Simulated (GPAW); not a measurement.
CuO:

```
Cu O
1.0
     2.83633    0.00000    0.00000
    -1.41816    2.45633    0.00000
     0.00000    0.00000    2.76811
Cu O
1 1
Direct
  0.00000 0.00000 0.00000
  0.66667 0.33333 0.50000
```

Measurements of this composition are mostly on another form, of space group No. 15.

Base run:

```yaml
Program: GPAW 26.7.0
Functional: LDA
Potentials_or_basis: the program's PAW data sets (release 1.2.1) made for this functional
Cutoff: 800 eV
Basis: pw
k_mesh: 8 × 8 × 7
Occupations: fermi-dirac, width 0.05 eV
Spin: no spin polarisation
```

Its results: pressure -15.4 GPa.

**Question.** The run is repeated on the same cell with these changes: functional from LDA to revPBE. What comes out?

**Answer.** Pressure 5.1 GPa.

revPBE binds less tightly than LDA, so the same cell stands under more pressure.

Caveats: with this Cu data set, volumes or pressures lay over 1.5 % or 2 GPa off other programs in two to four cells of ten; an odd number of electrons without spin polarisation forces a metal; a magnetic or distorted state may lie lower; the run has no spin polarisation.

Wall time of the runs with 2 atoms in the input: revPBE band structure, 42 s; LDA band structure, 42 s. They ran on one thread of Intel Xeon Platinum 8259CL (Skylake/Cascade Lake). The times give a sense of scale, and aren't a controlled comparison. The hosts were shared with other jobs, which can slow a run.
